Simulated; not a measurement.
# Settings compared: VN

Input:

```yaml
crystal:
  lattice:
    - [0.0, 2.16872732, 2.16872732]
    - [2.16872732, 0.0, 2.16872732]
    - [2.16872732, 2.16872732, 0.0]
  atoms:
    - { symbol: V, position: [0.0, 0.0, 0.0], spin: 1.7 }
    - { symbol: "N", position: [0.5, 0.5, 0.5] }
kpoints:
  mp_grid: { grid: [7, 7, 7], shift: [0, 0, 0] }
magnetization:
  spin_polarized: true
scf:
  occupations: { method: fermi_dirac }
hamiltonian:
  pseudopotentials: { kind: paw }
  xc: pbe
  hubbard:
    projectors: all-electron-ortho-atomic
    sites: [{ species: V, l: d, u_eff: 4.85 }]
basis:
  ecutwfc: 420
output:
  forces: true
  stress: true
  eigenvalues: true
relax:
  max_steps: 40
  cell: {}
```

The command:

```bash
dft run input.yaml --threads 1 --pin off --max-ram 2560MiB --backend cpu --events-out ev --progress --plain --runs-dir out
```

Origin of the cell: a known structure type with other elements, at an estimated volume, so it need not be a known compound.

The smearing width isn't typed, so it takes its default of 0.1 eV.

Output of this run (shortened):

```
V: projections on atomic orbitals take those of the free atom [Ne] 3s2 3p6 3d3 4s2, of charge +0.00 (hamiltonian.pseudopotentials.projection_atoms); the dataset's partial waves leave at most […]
N: projections on atomic orbitals take those of the free atom [He] 2s2 2p3, of charge +0.00 (hamiltonian.pseudopotentials.projection_atoms); the dataset's partial waves leave at most 9.3e-9 o […]
Pseudopotentials: kind: paw
Pseudopotential: V, paw, valence charge 13, recommended cutoff 420 eV (normal), V.paw
Pseudopotential: N, paw, valence charge 5, recommended cutoff 420 eV (normal), N.paw
Functional definition: PBE
  exchange = pbe_x(kappa = kappa, mu = beta*pi^2/3)
  correlation = pbe_c(beta = beta)
Crystal: 2 atoms, lattice volume = 20.401 Å³
Basis set: ecut = 420 eV, 411 PW (Γ), exchange–correlation on 48×48×48 points (8 copies of the dense FFT grid, shifted against one another)
Bands: 14, of which v1, the nominal top of the filled ones, is band 9 counted from 1 (8 counted from 0)
Symmetry: 48 space group operations
[… 8 lines left out …]
Initial density: superposition of atomic densities (chi_scale 0.1, normalization cell, long waves kept (reshape's long-wave potential 0.00 eV rms))
Starting moments: Σ|m| = 1.7 μB on 1 of 2 sites
Functional: x = pbe(κ = 0.804, μ = 0.219515), c = pbe(β = 0.066725)
SCF iter   1: F=—  HF=-3293.194505 eV  Δρ=5.58e-2  dr2=1.05e0  dr2_m=1.74e-1  M=1.874 μB ∫|m|=2.143 μB
SCF iter   2: F=—  HF=-3293.345672 eV  Δρ=2.34e-2  dr2=1.81e-1  dr2_m=4.08e-2  M=1.971 μB ∫|m|=2.395 μB  defer=9
SCF iter   3: F=—  HF=-3293.533974 eV  Δρ=1.50e-2  dr2=4.68e-2  dr2_m=7.37e-3  M=1.996 μB ∫|m|=2.506 μB  defer=9
SCF iter   4: F=—  HF=-3293.690848 eV  Δρ=5.74e-3  dr2=4.92e-3  dr2_m=1.14e-3  M=2.000 μB ∫|m|=2.543 μB  defer=9
SCF iter   5: F=—  HF=-3293.796631 eV  Δρ=7.50e-3  dr2=1.25e-2  dr2_m=2.64e-3  M=2.000 μB ∫|m|=2.603 μB  defer=9
[… 12 lines left out …]
SCF iter  18: F=—  HF=-3293.443354 eV  Δρ=2.01e-2  dr2=2.83e-2  dr2_m=1.89e-2  M=2.000 μB ∫|m|=2.744 μB  defer=9
SCF iter  19: F=—  HF=-3293.973963 eV  Δρ=6.44e-5  dr2=6.95e-7  dr2_m=2.60e-7  M=2.000 μB ∫|m|=2.662 μB
SCF iter  20: F=—  HF=-3293.973964 eV  Δρ=9.32e-5  dr2=5.31e-6  dr2_m=8.22e-8  M=2.000 μB ∫|m|=2.662 μB  recentre
SCF iter  21: F=—  HF=-3293.973963 eV  Δρ=3.83e-5  dr2=2.47e-7  dr2_m=9.34e-8  M=2.000 μB ∫|m|=2.662 μB
SCF iter  22: F=-3293.973963 eV  HF=-3293.973963 eV  Δρ=5.83e-6  dr2=9.30e-10  dr2_m=5.74e-9  M=2.000 μB ∫|m|=2.662 μB
relax step   1: F+E_penalty+E_count = -3293.973963 eV  Δ(F+E_penalty+E_count) = +0.000e0 eV  max|allowed force component| = 0.0 eV/Å  Δτ_max = 0.0000 Å  P = -4.255 GPa  Ω = 20.401 Å³  (22 SCF […]
relax step   2: F+E_penalty+E_count = -3293.980302 eV  Δ(F+E_penalty+E_count) = -6.339e-3 eV  max|allowed force component| = 0.0 eV/Å  Δτ_max = 0.0000 Å  P = -1.287 GPa  Ω = 20.094 Å³  energy […]
relax step   3: F+E_penalty+E_count = -3293.981233 eV  Δ(F+E_penalty+E_count) = -9.306e-4 eV  max|allowed force component| = 0.0 eV/Å  Δτ_max = 0.0000 Å  P = +0.051 GPa  Ω = 19.964 Å³  energy […]
relax step   4: F+E_penalty+E_count = -3293.981218 eV  Δ(F+E_penalty+E_count) = +1.505e-5 eV  max|allowed force component| = 0.0 eV/Å  Δτ_max = 0.0000 Å  P = -0.000 GPa  Ω = 19.968 Å³  energy […]
relax step   5: F+E_penalty+E_count = -3293.980062 eV  Δ(F+E_penalty+E_count) = +1.156e-3 eV  max|allowed force component| = 0.0 eV/Å  Δτ_max = 0.0000 Å  P = -0.082 GPa  Ω = 19.968 Å³  stress off target by 8.22e-2 GPa […]
[… 5 lines left out …]
relax step  10: F+E_penalty+E_count = -3294.389585 eV  Δ(F+E_penalty+E_count) = -8.002e-4 eV  max|allowed force component| = 0.0 eV/Å  Δτ_max = 0.0000 Å  P = +0.216 GPa  Ω = 20.201 Å³  energy […]
relax step  11: F+E_penalty+E_count = -3294.389534 eV  Δ(F+E_penalty+E_count) = +5.126e-5 eV  max|allowed force component| = 0.0 eV/Å  Δτ_max = 0.0000 Å  P = +0.006 GPa  Ω = 20.221 Å³  energy […]
relax step  12: F+E_penalty+E_count = -3294.390396 eV  Δ(F+E_penalty+E_count) = -8.623e-4 eV  max|allowed force component| = 0.0 eV/Å  Δτ_max = 0.0000 Å  P = +0.019 GPa  Ω = 20.221 Å³  stress off target by 5.09e-2 GPa […]
relax step  13: F+E_penalty+E_count = -3294.390391 eV  Δ(F+E_penalty+E_count) = +5.160e-6 eV  max|allowed force component| = 0.0 eV/Å  Δτ_max = 0.0000 Å  P = -0.000 GPa  Ω = 20.222 Å³  energy […]
relax step  14: F+E_penalty+E_count = -3294.390391 eV  Δ(F+E_penalty+E_count) = -2.274e-12 eV  max|allowed force component| = 0.0 eV/Å  Δτ_max = 0.0000 Å  P = -0.000 GPa  Ω = 20.222 Å³  stress off target by 1.22e-3 GPa […]
SCF converged after 12 iterations
Magnetization: 1.9987 μB (9.9994 up, 8.0006 down)
Absolute magnetization: 2.0968 μB (∫|ρ↑−ρ↓|, with the PAW one-centre terms)
Spin contamination: 0.0198 ħ² per cell (⟨S²⟩ above its minimum at these occupations)
Per-site moments (μB) at R_I (Å): [(1.659481, 0.892002), (-0.043764, 0.892002)]
Free energy (F): -3294.390391 eV
Harris-Foulkes:  -3294.390391 eV  (|F-HF|=9.09e-13)
Internal energy: -3294.389394 eV  (E = F + TS)
E sigma→0 (E₀):  -3294.389892 eV
Entropy (-TS):   -0.000997 eV (-0.498 meV/atom)
Fermi energy:    15.116733 eV
--- Per-component energies (eV) ---
  E_band       = -148.209590
  E_kinetic    = 464.118752
  E_local      = -1077.195372  (includes V_loc(G=0)·N_el)
  E_nonlocal   = 0.540309
  E_hartree    = 461.958510
  E_xc         = -189.996585
  E_vxc        = -240.977034  (∫ρ·V_xc dr)
  E_hubbard    = 2.710963  (on-site DFT+U / exact-exchange correction)
  E_vhub       = -2.759934  (the Hubbard potential's part of the band-sum identity)
  E_paw        = -1239.921663  (= ΣΔE_a)
  E_vpaw       = -215.853670  (= ΣTr[D̂ρ^β])
  E_aug_tail   = 0.000350  (compensation charges beyond the density's cutoff)
  E_ewald      = -1716.604658
  E_smearing   = -0.000997  (= −TS)
  Σ components = -3294.390391   (vs F -3294.390391, Δ=0.00e0)
--- Forces (eV/Å), atoms counted from 1 ---
  atom   1  V      0.000000     0.000000    -0.000000
  atom   2  N     -0.000000    -0.000000     0.000000
  max |Σ_I F_I| component: 0.0 eV/Å
--- Stress (GPa, compression-positive) ---
       -0.000252      -0.000703       0.000703
       -0.000705      -0.000156      -0.000701
        0.000705      -0.000701      -0.000156
  P = ⅓ Tr σ = -0.0002 GPa (-0.002 kbar)
--- Relaxed structure (10 steps of the walk, 10 accepted, 4 SCFs on fresh bases) ---
  F+E_penalty+E_count = -3294.390391 eV   max|allowed force component| = 0.0 eV/Å   (the final SCF, on the basis selected at the relaxed cell)
  cell:  # Å, volume = 20.2225 Å³
    - [8.673e-19, 2.156152, 2.156152]
    - [2.168673, -0.012516, 2.168669]
    - [2.156157, 2.156153, -2.136e-7]
  atoms:
    - { symbol: V, position: [0.0, 0.0, 0.0] }
    - { symbol: N, position: [0.5, 0.5, 0.500000] }
```

The same input was run again with these changes:

1. `magnetization` { spin_polarized: true } → { spin_polarized: true } (starts: small); `hamiltonian.pseudopotentials` { kind: paw } → { kind: paw, source: jth }; typed moments: V1 0.2, N2 0.2
2. `kpoints.mp_grid.shift` [0, 0, 0] → [0.5, 0.5, 0.5]
3. `accuracy` default → medium
4. `hamiltonian.xc` pbe → lda; `magnetization` { spin_polarized: true } → { spin_polarized: true } (starts: ferro); `scf.n_extra_bands` default → 16; typed moments: V1 1.7, N2 3

```json
{"run": "base", "end": "converged", "SCF iterations": "164", "volume (Å³/atom)": "10.11", "max force component (eV/Å)": "0.000", "moment (μB)": "2.00", "ΔE(σ→0) (meV/atom)": "0"}
{"run": "1", "end": "converged", "SCF iterations": "185", "volume (Å³/atom)": "10.19", "max force component (eV/Å)": "0.000", "moment (μB)": "2.00", "ΔE(σ→0) (meV/atom)": "–"}
{"run": "2", "end": "converged", "SCF iterations": "92", "volume (Å³/atom)": "10.11", "max force component (eV/Å)": "0.000", "moment (μB)": "2.00", "ΔE(σ→0) (meV/atom)": "-1.28"}
{"run": "3", "end": "converged", "SCF iterations": "164", "volume (Å³/atom)": "10.11", "max force component (eV/Å)": "0.000", "moment (μB)": "2.00", "ΔE(σ→0) (meV/atom)": "0.00"}
{"run": "4", "end": "converged", "SCF iterations": "143", "volume (Å³/atom)": "9.44", "max force component (eV/Å)": "0.000", "moment (μB)": "1.97", "ΔE(σ→0) (meV/atom)": "–"}
```

Energies are compared only where functional, datasets, charge and starting cell are the same.


Run 1: a starting moment was lost; the cutoff lies below the datasets' advice.
Run 2: the k mesh keeps only part of the crystal's symmetry.
Run 4: a starting moment was lost; the k mesh is coarse if the cell is a metal.

The base run took 150 s of wall time on 1 CPU thread(s) of a shared host, from the program's own first density.
